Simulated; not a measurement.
# 6 guesses for Zn₂GeN₂ and where they end

Level of theory: DFT PBE, scalar-relativistic, plane waves, PAW. All cells share a 420 eV cutoff and Γ-centred k meshes spaced at most about 0.3 Å⁻¹ (about 0.25 or finer for metals, 2π included). No spin polarisation in the final relaxations.

Each guess was relaxed in cell and atoms at zero pressure, within the symmetry of its start. These are static total energies at zero pressure. Coordination counts N atoms around Ge and Zn (those within 1.25 times the shortest such distance or 1.15 times the sum of covalent radii, 1.27 where that leaves under three; a plus sign parts nearer from farther groups; the shortest distance is added where it exceeds 1.18 times the sum of covalent radii; a slash parts the counts of unlike sites).

| guess | made from | start group | V start (Å³/atom) | end group | V end (Å³/atom) | coordination at the end | gap on mesh (eV) | E over the lowest end (meV/atom) |
| --- | --- | --- | --- | --- | --- | --- | --- | --- |
| 1 | random cell | P-6m2 | 16.3 | P-6m2 | 16.2 | Zn 6 from 2.5 Å/6 from 3.0 Å, Ge 2 | 0 | 1016 |
| 2 | TmSi2Pt2 type | I4/mmm | 13.4 | I4/mmm | 13.0 | Zn 4, Ge 8 from 2.9 Å | 0 | 643 |
| 3 | random cell | P6/mmm | 14.4 | P6/mmm | 17.8 | Zn 6 from 2.7 Å, Ge 2 | 0 | 881 |
| 4 | SmGe2Ru2 type | I4/mmm | 13.2 | I4/mmm (ThCr2Si2) | 13.2 | Zn 4, Ge 8 from 2.9 Å | 0 | 570 |
| 5 | random cell | P-3m1 | 25.3 | P-3m1 | 34.0 | Zn 3+3 from 4.9 Å, Ge 2+2 from 4.9 Å | 0 | 0 |
| 6 | SmAl2Si2 type | P-3m1 | 15.9 | ? | ? | ? | ? | ? |

Guess 6 as it starts:

Space group P-3m1 (No. 164). a = 3.860 Å, b = 3.860 Å, c = 6.176 Å, α = 90.00°, β = 90.00°, γ = 120.00°
```
atom  site  symmetry       x       y       z
  Zn    2d       3m.  0.3333  0.6667  0.2643
  Ge    1a      -3m.  0.0000  0.0000  0.0000
   N    2d       3m.  0.3333  0.6667  0.6418
```

Question: Fill in the missing row: what does this guess relax into, and where does it rank?

Answer: It ends in space group P-3m1 (No. 164), with a = 3.463 Å, c = 6.083 Å, 12.6 Å³/atom and a gap of 0.10 eV. It lies 217 meV/atom over the lowest end, above guess 5 and below guess 4. The shortest distance is 2.06 Å (Zn–N) in this end and 1.10 Å (N–N) in the lowest (guess 5). The lowest (guess 5) holds N–N pairs as short as in free N₂ molecules (shortest 1.10 Å); in this end the shortest N–N distance is 3.45 Å.

```
Zn Ge N
1.0
     3.46295    0.00000    0.00000
    -1.73148    2.99901    0.00000
     0.00000    0.00000    6.08254
Zn Ge N
2 1 2
Cartesian
  0.0000 1.9993 2.1112
  1.7315 0.9997 3.9714
  0.0000 0.0000 0.0000
  0.0000 1.9993 4.4470
  1.7315 0.9997 1.6355
```

The zero of energy is the elements' standard structures at the same level (N₂ as a molecule); no fitted shifts are applied.

Question: Is the lowest end bound against the elements?

Answer: No: its formation energy is +0.25 eV/atom. The separate elements lie lower, so it is unstable against them.

No dispersion correction is applied, so the spacing and binding between layers, chains or molecules are poorly described (P-3m1 at 34.0 Å³/atom), and this can change margins and order among such cells. Kohn–Sham gaps at this level usually fall short of measured ones. Cells relaxed within their symmetry can be saddle points. A lower structure may well exist outside this small set. Some structure types and database cells were kept out of the candidates from the start, so a known form may be missing.

Cost: 6 of the runs behind this (PBE cell relaxation; inputs of 5 atoms) took 76 s to 6.1 min of wall time each (median 2.9 min), on one thread of Intel Xeon at 2.5 GHz (Skylake/Cascade Lake). Launch command: `dft run input.yaml --threads 1 --pin off --max-ram 2560MiB --backend cpu --events-out ev --progress --plain --runs-dir out`. The hosts were shared, so the times are rough. The program was a development build.
